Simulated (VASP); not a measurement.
# SiO: harmonic vibrations of a molecule

SiO, molecule in box, 2 atoms in the cell. PBE, harmonic vibrations; PAW potentials O, Si (PBE set).

## Input

INCAR.step1:
```
SYSTEM = SiO
PREC     = Accurate       ! precision mode
ENCUT    = 600            ! plane-wave cutoff, eV
EDIFF    = 1E-8           ! SCF threshold, eV
ISMEAR   = 0              ! smearing method
SIGMA    = 0.01           ! smearing width, eV
ISYM     = 0            
LREAL    = .False.        ! projectors in reciprocal space
LASPH    = .True.         ! aspherical terms in the spheres
NELM     = 100            ! most SCF steps
ALGO     = Normal         ! electronic algorithm
LWAVE    = .False.        ! write WAVECAR
LCHARG   = .False.        ! write CHGCAR
IBRION   = 2              ! ionic algorithm
NSW      = 150            ! ionic steps
ISIF     = 2              ! what is computed and relaxed
EDIFFG   = -0.002         ! ionic threshold
POTIM    = 0.5            ! step
```

INCAR.step2, as INCAR.step1 but for:
```
- IBRION = 2
- NSW = 150
- ISIF = 2
- EDIFFG = -0.002
- POTIM = 0.5
+ IBRION = 5
+ NFREE = 4
+ POTIM = 0.015
+ NSW = 1
```

KPOINTS:
```
k-points
0
Gamma
  1 1 1
```

POSCAR.step1:
```
SiO
1.0
   11.0000000000      0.0000000000      0.0000000000
    0.0000000000     10.0000000000      0.0000000000
    0.0000000000      0.0000000000     10.0000000000
O Si
1 1
Direct
    0.4429363600      0.5252500000      0.4710000000
    0.5594272700      0.4789500000      0.5358000000
```

Commands (each step's output is kept before the next begins):
```
cat potpaw_PBE.64/O/POTCAR potpaw_PBE.64/Si/POTCAR > POTCAR
cp INCAR.step1 INCAR
cp POSCAR.step1 POSCAR
mpirun -np 4 vasp_gam > vasp.out
cp CONTCAR POSCAR
cp INCAR.step2 INCAR
mpirun -np 4 vasp_gam > vasp.out
```

## Result

- Vibrations (cm⁻¹; a negative value is imaginary): 1185
- Zero-point energy (eV): 0.073
- Translations and rotations, which should read zero (cm⁻¹): -14, -7, 0, 6, 8
- Vibrational entropy at 298 K (meV/K): 0.002
- Displaced cells: 24
- Ionic steps, all stages: 146
- Electronic steps, all stages: 2123

VASP 6.6.1 took 1392 s on 4 cores (Intel Xeon 6975P-C (Granite Rapids)), a shared host.
